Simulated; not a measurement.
RbBr built on the rocksalt prototype, relaxed with r2SCAN, was run under altered settings. All numbers are computed, without spin polarisation but where a row says otherwise.

```xyz
2
Lattice="0.0000 3.4608 3.4608 3.4608 0.0000 3.4608 3.4608 3.4608 0.0000" Properties=species:S:1:pos:R:3 pbc="T T T"
Rb    0.0000    0.0000    0.0000
Br    3.4608    3.4608    3.4608
```

The base run's other keys:
```yaml
kpoints:
  mp_grid: { grid: [4, 4, 4] }
hamiltonian:
  xc: hse06
scf:
  occupations: { method: fixed }
  n_extra_bands: 4
```

It takes 10 iterations with 1639 plane waves at 420 eV and 8 k points, and leaves a mean stress of +0.31 GPa. The gap over this mesh is 5.443 eV.

Outcomes, with energy and stress as changes against the base:
```
                                    setting            outcome  ΔF (meV/atom)  Δ mean stress (GPa)  gap on the mesh (eV)  iterations
          scf.exx.singularity: wigner_seitz          converged            0.0                  0.0                 5.443          10
   PBE hybrid, exx coeff 0.3, omega 0.5 1/Å          converged              –                  0.0                 4.996           9
PBE hybrid, exx coeff 0.4, omega 0.2078 1/Å          converged              –                 -0.1                 6.155          11
                  scf.exx.singularity: none          converged           -0.1                  0.0                 5.443          10
              scf.occupations: gaussian 0.5          converged            0.0                  0.0                 5.443          10
                         basis.ecutwfc: 120  converged, warned          +4587                 +0.2                 5.968          11
```
A dash marks a value that wasn't obtained or can't be compared. Stress is positive in compression.

- PBE hybrid, exx coeff 0.3, omega 0.5 1/Å. That is 30 % exact exchange, screened with ω = 0.5 1/Å, against HSE06's 25 % screened at 0.208 1/Å. The mean stress moves by 0.0 GPa and the gap on the mesh by -0.447 eV (to 4.996). Totals of different functionals aren't comparable.
- PBE hybrid, exx coeff 0.4, omega 0.2078 1/Å. That is 40 % exact exchange, screened with ω = 0.2078 1/Å, against HSE06's 25 % screened at 0.208 1/Å. The mean stress moves by -0.1 GPa and the gap on the mesh by +0.712 eV (to 6.155). Totals of different functionals aren't comparable.
- basis.ecutwfc: 120. 259 plane waves in place of 1639. The free energy moves by +4587 meV an atom, the mean stress by +0.2 GPa and the gap on the mesh by +0.525 eV (to 5.968). The basis is too small: these are errors of the cutoff. Warned: cutoff below recommended.

Within 1 meV an atom, 0.1 GPa and 0.005 eV of the base stay: scf.exx.singularity: wigner_seitz; scf.exx.singularity: none; scf.occupations: gaussian 0.5.

The runs are scalar-relativistic, without spin-orbit coupling.

The program warns that its thresholds are loose for a hybrid's stress.

The meshes of the hybrids are coarse, so their gaps aren't converged to the digits shown.

Time and hardware: 7 timed runs behind this (inputs of 2 atoms) took 5.8 to 26 s of wall time each (median 25 s), on 4 threads (processor not recorded). Among them: HSE06 single point, 26 s. Launch command: `dft run input.yaml --threads 4 --pin off --max-ram 3686MiB --backend cpu --events-out ev --progress --plain --runs-dir out`. The program was a development build.
